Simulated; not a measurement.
The calculation used DFT PBE, scalar-relativistic, plane waves, PAW. Cutoff 420 eV, Γ-centred meshes of about 0.25 Å⁻¹ or finer for metals and 0.3 Å⁻¹ for insulators (2π included), Gaussian smearing. No spin polarisation.

These are static total energies at zero pressure.

Two relaxed structures of HfZrSe3:

A.

```cif
data_structure
_symmetry_space_group_name_H-M 'P3m1'
_symmetry_Int_Tables_number 156
_cell_length_a 3.7578
_cell_length_b 3.7578
_cell_length_c 10.1321
_cell_angle_alpha 90.000
_cell_angle_beta 90.000
_cell_angle_gamma 120.000
_cell_volume 123.90
loop_
_atom_site_label
_atom_site_type_symbol
_atom_site_symmetry_multiplicity
_atom_site_Wyckoff_symbol
_atom_site_fract_x
_atom_site_fract_y
_atom_site_fract_z
_atom_site_occupancy
Zr1 Zr 1 b 0.33333 0.66667 0.48126 1
Hf1 Hf 1 a 0.00000 0.00000 0.15587 1
Se1 Se 1 b 0.33333 0.66667 0.00061 1
Se2 Se 1 c 0.66667 0.33333 0.31455 1
Se3 Se 1 c 0.66667 0.33333 0.64271 1
```

B.

```cif
data_structure
_symmetry_space_group_name_H-M 'R-3:H'
_symmetry_Int_Tables_number 148
_cell_length_a 6.4836
_cell_length_b 6.4836
_cell_length_c 19.4364
_cell_angle_alpha 90.000
_cell_angle_beta 90.000
_cell_angle_gamma 120.000
_cell_volume 707.58
loop_
_atom_site_label
_atom_site_type_symbol
_atom_site_symmetry_multiplicity
_atom_site_Wyckoff_symbol
_atom_site_fract_x
_atom_site_fract_y
_atom_site_fract_z
_atom_site_occupancy
Zr1 Zr 3 a 0.00000 0.00000 0.00000 1
Zr2 Zr 3 b 0.33333 0.66667 0.16667 1
Hf1 Hf 6 c 0.33333 0.66667 0.33080 1
Se1 Se 18 f 0.99187 0.32824 0.08515 1
```

Question: Which is lower in energy, and by how much?

Answer: B is lower, by 108 meV/atom. A has space group P3m1 (No. 156), 24.8 Å³/atom and no gap on its mesh; B has space group R-3 (No. 148), 23.6 Å³/atom and no gap. In A, around Zr lie 6 Se at 2.72–2.75 Å; Hf is surrounded by 6 Se at 2.68–2.70 Å; around Se on its first site lie 3 Hf at 2.68 Å; 2 more sites not described. In B, around Zr on its first site lie 6 Se at 2.72 Å and 6 Hf at 3.74 Å; around Hf lie 6 Se at 2.72–2.73 Å, 1 Zr at 3.19 Å, 3 Zr at 3.74 Å and 3 Hf at 3.74 Å; around Se lie 2 Zr at 2.71–2.72 Å and 2 Hf at 2.72–2.73 Å; 1 more site not described. Both come from trial cells of a structure search.

No dispersion correction is applied, so the spacing and binding between layers, chains or molecules are poorly described (P3m1), and this can change margins and order among such cells. These runs have no spin–orbit coupling, which can matter for Hf. Trial moments fell under 0.15 μB along the way in P3m1 and R-3; another start might hold them. Cells relaxed within their symmetry can be saddle points.

Wall time of the runs with 5 to 10 atoms in the input, where recorded: PBE single point (2 runs), 43 to 54 s each; PBE cell relaxation (2 runs), 5.1 to 6.7 min each. They ran on one thread of Intel Xeon Platinum 8259CL (Skylake/Cascade Lake). Launch command: `dft run input.yaml --threads 1 --pin off --max-ram 2560MiB --backend cpu --events-out ev --progress --plain --runs-dir out`. Each time covers all that its run computed. The hosts were shared, and the program was a development build.
